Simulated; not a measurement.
Al3Pd2: relaxation step by step

The guess for Al3Pd2 was made by a generator: random cell by space group and Wyckoff sites (P4/mmm, No. 123). The dimensions are guesses.

```xyz
5
Lattice="3.8020 0.0000 0.0000 0.0000 3.8020 0.0000 0.0000 0.0000 5.2688" Properties=species:S:1:pos:R:3 pbc="T T T"
Al    1.9010    0.0000    2.6344
Al    0.0000    1.9010    2.6344
Al    0.0000    0.0000    2.6344
Pd    1.9010    0.0000    0.0000
Pd    0.0000    1.9010    0.0000
```

All numbers below come from DFT PBE, scalar-relativistic, plane waves, PAW. Cutoff 420 eV, Gaussian smearing, Γ-centred meshes. Cell and atoms relax first on a coarse mesh and then on a finer one. In between, the cell is made exact in the group found at 0.06 Å. In metals the finer mesh still leaves noise of several meV/atom or more. The steps can't lower the symmetry of their start. No spin polarisation in the relaxation; trial moments died out in a coarse test.

Steps on the 4×4×4 mesh (5 atoms, 12 steps). The free energy counts from the last step; the plane-wave basis is renewed at times, which shifts energy and pressure.

| step | ΔF (meV/atom) | V (Å³/atom) | P (GPa) |
| --- | --- | --- | --- |
| 1 | 1692.4 | 15.23 | 54.75 |
| 2 | 1017.4 | 16.61 | 32.87 |
| 3 | 566.8 | 17.83 | 18.95 |
| 4 | 270.8 | 18.66 | 11.74 |
| 5 | 141.3 | 20.23 | 2.67 |
| 6 | 128.8 | 20.29 | 2.02 |
| 7 | 121.9 | 20.70 | -0.01 |
| 8 | 42.1 | 20.70 | 5.02 |
| 9 | 9.1 | 21.78 | 2.04 |
| 10 | 1.2 | 22.98 | -0.35 |
| 11 | 0.8 | 22.78 | 0.03 |
| 12 | 0.0 | 22.78 | 0.01 |

The relaxed structure, after a last relaxation on the converged mesh:

```cif
data_structure
_symmetry_space_group_name_H-M 'P4/mmm'
_symmetry_Int_Tables_number 123
_cell_length_a 4.8660
_cell_length_b 4.8660
_cell_length_c 4.7686
_cell_angle_alpha 90.000
_cell_angle_beta 90.000
_cell_angle_gamma 90.000
_cell_volume 112.91
loop_
_atom_site_label
_atom_site_type_symbol
_atom_site_symmetry_multiplicity
_atom_site_Wyckoff_symbol
_atom_site_fract_x
_atom_site_fract_y
_atom_site_fract_z
_atom_site_occupancy
Al1 Al 2 e 0.50000 0.00000 0.50000 1
Al2 Al 1 b 0.00000 0.00000 0.50000 1
Pd1 Pd 2 f 0.50000 0.00000 0.00000 1
```

The symmetry stays P4/mmm (No. 123). The volume per atom grows by 48.2 %, from 15.2 to 22.6 Å³. The shortest distance goes from 1.90 Å (Al–Al) to 2.38 Å (Al–Pd). The ratio c/a of the conventional cell changes by a factor of 0.71. The energy falls by about 1.7 eV/atom (the start's value is from the coarse mesh). Around Al on a site of symmetry mmm lie 2 Pd at 2.38 Å and 2 Al at 2.43 Å; Al on a site of symmetry 4/mmm is surrounded by 4 Al at 2.43 Å; around Pd lie 2 Al at 2.38 Å.

| Property | Result |
| --- | --- |
| Volume per atom | 22.58 Å³ |
| Density | 4.32 g/cm³ |
| Energy over the elements | +0.50 eV/atom |
| Gap on the 8×8×8 mesh of the 5-atom cell | 0 eV (a metal) |

Formation energies are uncorrected and refer to the elements' standard structures at the same level.

The last run used Gaussian smearing of 0.10 eV. A structure relaxed within its symmetry needn't be a true minimum. In all, the 3 runs took 2.7 min on 1 thread of Intel(R) Xeon(R) Processor @ 2.50GHz (Skylake/Cascade Lake), on a shared host. Another cell of Al3Pd2 relaxed alike, in P-4m2, lies 1.04 eV/atom lower, so this cell isn't the stable form at this level.
